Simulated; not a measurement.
**How settings move the G0W0 gap of K2Te (antifluorite)**

K2Te built on the antifluorite prototype, relaxed with r2SCAN; one-shot G0W0 without spin-orbit coupling. The values are computed, spin-unpolarised, and not measurements.

```
CELL_PARAMETERS angstrom
0.00000 4.09087 4.09087
4.09087 0.00000 4.09087
4.09087 4.09087 0.00000
ATOMIC_POSITIONS crystal
Te 0.00000 0.00000 0.00000
K 0.25000 0.25000 0.25000
K 0.75000 0.75000 0.75000
```

Gaps are read over the mesh points alone. G0W0 values are finite-basis, finite-mesh values.
```json
{"start": "r2SCAN", "potentials": "PAW", "frequency model": "contour deformation", "mesh": "4×4×4", "empty bands": "310", "screening cutoff (eV)": "100", "Kohn-Sham gap (eV)": "2.59", "G0W0 gap (eV)": "3.79"}
{"start": "r2SCAN", "potentials": "PAW", "frequency model": "contour deformation", "mesh": "4×4×4", "empty bands": "750", "screening cutoff (eV)": "180", "Kohn-Sham gap (eV)": "2.59", "G0W0 gap (eV)": "3.86"}
{"start": "r2SCAN", "potentials": "PAW", "frequency model": "contour deformation", "mesh": "4×4×4", "empty bands": "1456", "screening cutoff (eV)": "260", "Kohn-Sham gap (eV)": "2.59", "G0W0 gap (eV)": "3.88"}
{"start": "HSE06", "potentials": "PAW", "frequency model": "contour deformation", "mesh": "4×4×4", "empty bands": "750", "screening cutoff (eV)": "180", "Kohn-Sham gap (eV)": "2.94", "G0W0 gap (eV)": "4.06"}
{"start": "PBE", "potentials": "PAW", "frequency model": "contour deformation", "mesh": "4×4×4", "empty bands": "750", "screening cutoff (eV)": "180", "Kohn-Sham gap (eV)": "2.18", "G0W0 gap (eV)": "3.61"}
{"start": "PBE0", "potentials": "PAW", "frequency model": "contour deformation", "mesh": "4×4×4", "empty bands": "750", "screening cutoff (eV)": "180", "Kohn-Sham gap (eV)": "3.60", "G0W0 gap (eV)": "4.31"}
{"start": "r2SCAN", "potentials": "PAW", "frequency model": "Godby-Needs pole", "mesh": "4×4×4", "empty bands": "750", "screening cutoff (eV)": "180", "Kohn-Sham gap (eV)": "2.59", "G0W0 gap (eV)": "3.90"}
{"start": "r2SCAN", "potentials": "PAW", "frequency model": "contour deformation", "mesh": "6×6×6", "empty bands": "222", "screening cutoff (eV)": "80", "Kohn-Sham gap (eV)": "2.59", "G0W0 gap (eV)": "3.73"}
{"start": "r2SCAN", "potentials": "norm-conserving", "frequency model": "contour deformation", "mesh": "4×4×4", "empty bands": "750", "screening cutoff (eV)": "180", "Kohn-Sham gap (eV)": "2.59", "G0W0 gap (eV)": "3.88"}
```

The quasiparticle gap on this mesh is 3.88 eV (L to Γ), against 2.59 eV from r2SCAN: +1.29 eV. Renormalisation factors Z lie between 0.77 and 0.83.

Raising bands and cutoff together moves the gap by +0.07 eV (100 to 180 eV), then +0.02 eV (180 to 260 eV); the last step is small, which bounds nothing strictly. Starting from HSE06 (2.94 eV against r2SCAN's 2.59 eV) gives 4.06 eV, +0.20 eV from G0W0@r2SCAN at the same screening cutoff. Starting from PBE (2.18 eV against r2SCAN's 2.59 eV) gives 3.61 eV, -0.26 eV from G0W0@r2SCAN at the same screening cutoff. Starting from PBE0 (3.60 eV against r2SCAN's 2.59 eV) gives 4.31 eV, +0.45 eV from G0W0@r2SCAN at the same screening cutoff. The Godby-Needs plasmon pole differs from contour deformation by +0.04 eV. Norm-conserving potentials (wave cutoff 1240 eV against 500 eV) shift the quasiparticle gap by +0.02 eV and the r2SCAN gap by 0.00 eV. r2SCAN runs take a wave cutoff of 500 eV.

Run times: 9 timed runs behind this (inputs of 3 atoms) took 11 to 66 s of wall time each (median 40 s), on one NVIDIA H100 GPU, with 2 threads of AMD EPYC 7R13 (Zen 3). The hosts were shared, and the program was a development build.
